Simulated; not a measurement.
Ca3Nb: from a trial structure to a relaxed crystal

These are results of DFT PBE, scalar-relativistic, plane waves, PAW, not measurements. Cutoff 420 eV, Γ-centred k mesh, Gaussian smearing, no spin polarisation in the final step.

Ca3Nb was placed on the A15 structure type (Pm-3n, No. 223), with Nb in place of Si, Ca in place of Cr, at a guessed volume.

```
Ca Nb
1.0
     5.92807    0.00000    0.00000
     0.00000    5.92807    0.00000
     0.00000    0.00000    5.92807
Ca Nb
6 2
Direct
  0.00000 0.50000 0.25000
  0.00000 0.50000 0.75000
  0.25000 0.00000 0.50000
  0.75000 0.00000 0.50000
  0.50000 0.75000 0.00000
  0.50000 0.25000 0.00000
  0.00000 0.00000 0.00000
  0.50000 0.50000 0.50000
```

Cell and atoms relax at zero pressure; the relaxation can't lower the symmetry of the start. After a coarse first stage the cell is made exact in the group found at 0.06 Å.

The zero of energy is the elements' standard structures at the same level; no fitted shifts are applied.

Question: Describe the relaxed structure.

Answer: It keeps Pm-3n (No. 223). The result has the A15 structure. Conventional cell: a = 6.335 Å. Around Ca lie 2 Ca at 3.17 Å, 4 Nb at 3.54 Å and 8 Ca at 3.88 Å; Nb is coordinated by 12 Ca at 3.54 Å.

```xyz
8
Lattice="6.3353 0.0000 0.0000 0.0000 6.3353 0.0000 0.0000 0.0000 6.3353" Properties=species:S:1:pos:R:3 pbc="T T T"
Ca    0.0000    3.1676    1.5838
Ca    0.0000    3.1676    4.7514
Ca    1.5838    0.0000    3.1676
Ca    4.7514    0.0000    3.1676
Ca    3.1676    4.7514    0.0000
Ca    3.1676    1.5838    0.0000
Nb    0.0000    0.0000    0.0000
Nb    3.1676    3.1676    3.1676
```

Question: What are its volume, energy, density and gap?

Answer: The volume per atom is 31.78 Å³ and the density is 2.78 g/cm³. The energy over the elements is 0.75 eV/atom. The gap on the 6×6×6 mesh is 0 eV (a metal).

The final run used a 6×6×6 mesh on its 8-atom cell and 0.10 eV smearing. The k mesh leaves about 4 meV/atom of noise in metals. A later test with randomly moved atoms came back to it.

Cost: 5 runs of about 3.6 core-minutes in all, on Intel Xeon 6975P-C (Granite Rapids) (shared hosts).